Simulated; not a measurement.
Single point with PBEsol, no spin polarisation. Cutoff 420 eV, PAW datasets, 3×4×4 (shifted by 0, 0, 0.5 steps) k mesh, fermi-dirac filling (width 0.1 eV).

Computed maps in the lattice plane spanned by a (left to right, 6.08 Å, 18 points from zero) and c (bottom to top, 4.25 Å, 13 points from zero), 90° apart, at height 0.997 along b. The fields are smooth PAW ones with compensation charges, not the true ones near nuclei.

Valence density. Digits on a logarithmic scale: 0 up to 0.03 e/Å³, each further digit a factor of 1.6, 9 from 1.3 e/Å³ up:
```
788642000000013688
887531000000002578
765321000000001356
432111110000000134
210013332100000122
100024543100012333
310134554200135775
531124543100258998
742123332000369999
864322110000369999
876531000000258999
787642000000146899
278642000000024687
```

ELF. Ten even steps from '0' (0.00) to '9' (0.96):
```
446421000000002687
986310000000002799
984100000000001699
751000010000000036
000002441000000000
000026763000003431
300036764100047887
510015663000279998
620001331000488668
643100000000488557
766310000000368778
147531000000145675
016532000000013561
```

Q: The cell is SO2. Which atoms lie within 0.2 Å of this plane, and where (fractions of a and c)?

A: S at (0.00, 0.99), O at (0.86, 0.27). The whole cell:
```yaml
crystal:
  lattice:
    - [-6.07458, -0.10352, 0.09229]
    - [-0.09733, -2.91909, 3.10388]
    - [0.00397, 2.90825, 3.09340]
  atoms:
    - { symbol: S, position: [0.00028, 0.99699, 0.99305] }
    - { symbol: S, position: [0.48714, 0.49862, 0.52151] }
    - { symbol: O, position: [0.85776, 0.96234, 0.27289] }
    - { symbol: O, position: [0.16010, 0.27368, 0.97562] }
    - { symbol: O, position: [0.63131, 0.48038, 0.76549] }
    - { symbol: O, position: [0.35189, 0.77011, 0.46907] }
```

Origin: a known structure type with other elements, at an estimated volume, so it need not be a known compound. Caveats: atoms or cell far from equilibrium.

Timing: the run behind this (6 atoms in its input) took 58 s of wall time on one thread (processor not recorded). The program was a development build.
